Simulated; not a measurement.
**Computed Hubbard U of GdZn under several protocols (linear response)**

```
Gd Zn
1.0
     3.61800    0.00000    0.00000
     0.00000    3.61800    0.00000
     0.00000    0.00000    3.61800
Gd Zn
1 1
Direct
  0.00000 0.00000 0.00000
  0.50000 0.50000 0.50000
```

Plane waves and PAW, scalar-relativistic (no spin–orbit coupling), 8×8×8 or 9×9×9 k-mesh, space group Pm-3m; spin: collinear, parallel start. U acts on the Gd 4f shell and is computed by perturbation theory on the q mesh given, once.

(1) What U results, and how much does the protocol matter?

Results:

(1) 
| k-mesh | functional | mode | start | q mesh | projectors | cutoff (eV) | U (eV) | occupation in the last response cycle | gap with U | largest moment with U (μB) |
| --- | --- | --- | --- | --- | --- | --- | --- | --- | --- | --- |
| 8×8×8 | PBE | one shot | U = 0 | 2×2×2 | all electron orthogonalised atomic | 420 | Gd 4f: 4.55 | 7.12 | zero (metallic on this mesh) | 7.27 |
| 9×9×9 | PBE | one shot | U = 0 | 3×3×3 | all electron orthogonalised atomic | 420 | Gd 4f: 4.45 | 7.12 | zero (metallic on this mesh) | 7.31 |
| 8×8×8 | PBE | one shot | U = 0 | 2×2×2 | all electron atomic | 420 | Gd 4f: 4.21 | 7.14 | zero (metallic on this mesh) | 7.27 |

U is the difference of the inverse responses of the shell's occupation to a shift of its level, χ0⁻¹ − χ⁻¹. For the run that gives 4.21 eV: 1/(-0.2692) − 1/(-0.1261) = -3.71 + 7.93 = 4.22 eV (rounding, and the run's inverting the responses of all sites together, shift the last digit). χ0 is the response at fixed potentials; the self-consistent χ is smaller in size, because the electrons' repulsion opposes the change. With all else alike, changing the projectors from all electron orthogonalised atomic to all electron atomic moves U by -0.34 eV. Of 5 runs of this kind 2 are left out: 2 are in doubt (a U out of range, a response too weak to invert, a state that may not be the lowest or a known fault).

Caveats: filled bands differ between k-points; near a full or half-full shell U depends strongly on the state from which it is measured; only parallel moments were run, and the real order may differ; the q mesh was changed only together with the k-mesh, which moved U by 0.10 eV.

Time and hardware: 3 timed runs behind this (inputs of 2 atoms) needed 27 to 60 s of wall time each, on 4 threads of Arm Neoverse V2. Launch command: `dft run input.yaml --threads 4 --pin off --max-ram 6144MiB --backend cpu --events-out ev --progress --plain --runs-dir out`. The hosts were shared, so the times are rough. The program was a development build.
